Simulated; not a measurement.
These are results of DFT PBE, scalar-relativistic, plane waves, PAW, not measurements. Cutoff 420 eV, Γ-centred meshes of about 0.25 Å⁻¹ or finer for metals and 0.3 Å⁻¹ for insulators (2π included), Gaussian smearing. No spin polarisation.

All energies are static (0 K, no zero-point motion).

Compare these two cells of SiC₅, each relaxed at this level.

1.

```xyz
6
Lattice="4.6501 0.0000 0.0000 -2.3250 4.0271 0.0000 0.0000 0.0000 4.5808" Properties=species:S:1:pos:R:3 pbc="T T T"
Si    0.0000    0.0000    0.0000
C     1.7662    0.0000    0.0000
C     0.0000    2.6847    0.0000
C     2.3250    1.3424    0.0000
C     1.4419    2.4975    0.0000
C    -0.8831    1.5296    0.0000
```

2.

```xyz
12
Lattice="4.6504 0.0000 0.0000 -2.3252 4.0274 0.0000 0.0000 0.0000 7.5295" Properties=species:S:1:pos:R:3 pbc="T T T"
Si    0.0000    0.0000    5.6471
Si    0.0000    0.0000    1.8824
C     2.8824    0.0000    5.6471
C     0.0000    2.6849    5.6471
C     2.3252    1.3425    5.6471
C    -1.4412    2.4962    5.6471
C     0.8840    1.5312    5.6471
C     1.4412    2.4962    1.8824
C     2.3252    1.3425    1.8824
C     0.0000    2.6849    1.8824
C    -0.8840    1.5312    1.8824
C     1.7680    0.0000    1.8824
```

**Question.** Which form is favoured at zero pressure, and by what margin per atom?

**Answer.** They are level within the accuracy (3 meV/atom apart, with cell 2 the lower in these runs). Cell 1 has space group P-62m (No. 189), 14.3 Å³/atom and no gap on its mesh; cell 2 has space group P6_3/mcm (No. 193), 11.8 Å³/atom and no gap. Cell 1 and cell 2 both hold C–C nets. Even the lower one lies +0.39 eV/atom against the reference forms of the elements (uncorrected), so neither is stable at this level. In cell 1, Si is surrounded by 3 C at 1.77 Å; C on a site of symmetry m2m has 2 C at 1.45 Å and 1 Si at 1.77 Å; around C on a site of symmetry -6 lie 3 C at 1.45 Å. In cell 2, Si is surrounded by 3 C at 1.77 Å; around C on a site of symmetry m2m lie 2 C at 1.45 Å and 1 Si at 1.77 Å; around C on a site of symmetry -6 lie 3 C at 1.45 Å. Both come from trial cells of a structure search.

No dispersion correction is applied, so the spacing and binding between layers, chains or molecules are poorly described (P-62m, P6_3/mcm), and this can change margins and order among such cells. The zero gap of P-62m, P6_3/mcm may come from the functional, which often closes small gaps, or the cell may be a true semimetal. Trial moments fell under 0.15 μB along the way in P-62m and P6_3/mcm; another start might hold them. With atoms moved at random, cell 2 came back. Cell 1 had no clear such test and can be a saddle point.

Wall time of the runs, where recorded: PBE single point (4 runs, 6 to 12 atoms), 14 to 29 s each on one thread; PBE cell relaxation (2 runs, 6 to 12 atoms), 29 s to 3.2 min each on one thread; PBE phonon run, 7.7 min on 3 threads. They ran on Arm Neoverse V2. Launch command of the longest: `dft run input.yaml --threads 3 --pin off --max-ram 7680MiB --backend cpu --events-out ev --progress --plain --runs-dir out`. The times give a sense of scale, and aren't a controlled comparison. The hosts were shared, so the times are rough. The program was a development build.
